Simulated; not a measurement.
The calculation used an electronic-structure code, DFT PBE, scalar-relativistic, plane waves, PAW. All cells share a 420 eV cutoff and Γ-centred k meshes spaced at most about 0.3 Å⁻¹ (about 0.25 or finer for metals, 2π included). No spin polarisation.

Temperature and zero-point effects are left out.

Two forms of In₄S₃ were relaxed alike.

A.

```yaml
crystal:
  lattice:
    - [2.00254, 1.15617, 12.50477]
    - [-2.00254, 1.15617, 12.50477]
    - [0.00000, -2.31234, 12.50477]
  atoms:
    - { symbol: In, position: [0.13662, 0.13662, 0.13662] }
    - { symbol: In, position: [0.86338, 0.86338, 0.86338] }
    - { symbol: In, position: [0.71121, 0.71121, 0.71121] }
    - { symbol: In, position: [0.28879, 0.28879, 0.28879] }
    - { symbol: S, position: [0.43162, 0.43162, 0.43162] }
    - { symbol: S, position: [0.56838, 0.56838, 0.56838] }
    - { symbol: S, position: [0.00000, 0.00000, 0.00000] }
```

B.

```yaml
crystal:
  lattice:
    - [3.92627, 0.00000, 0.00000]
    - [-1.96313, 3.40025, 0.00000]
    - [0.00000, 0.00000, 16.35041]
  atoms:
    - { symbol: In, position: [0.00000, 0.00000, 0.91346] }
    - { symbol: In, position: [0.00000, 0.00000, 0.08654] }
    - { symbol: In, position: [0.66667, 0.33333, 0.39287] }
    - { symbol: In, position: [0.33333, 0.66667, 0.60713] }
    - { symbol: S, position: [0.66667, 0.33333, 0.84139] }
    - { symbol: S, position: [0.33333, 0.66667, 0.15861] }
    - { symbol: S, position: [0.00000, 0.00000, 0.50000] }
```

Question: Which form is favoured at zero pressure, and by what margin per atom?

Answer: B is lower, by 37 meV/atom. A has space group R-3m (No. 166), 24.8 Å³/atom and no gap on its mesh; B has space group P-3m1 (No. 164), 31.2 Å³/atom and a gap of 0.17 eV. Counting S atoms around In (those within 1.25 times the shortest such distance or 1.15 times the sum of covalent radii; a slash parts the counts of unlike sites), A has In 3/6 and B has In 3. Both come from invented guesses. The lowest form computed isn't among them: it has space group P-6m2 (No. 187), 31.0 Å³/atom and lies 4 meV/atom below the best shown.

No dispersion correction is applied, so the spacing and binding between layers, chains or molecules are poorly described (P-3m1), and this can change margins and order among such cells. Kohn–Sham gaps at this level usually fall short of measured ones. Cells relaxed within their symmetry can be saddle points. Some candidate types were left out of the draw beforehand, so a known form may be missing.
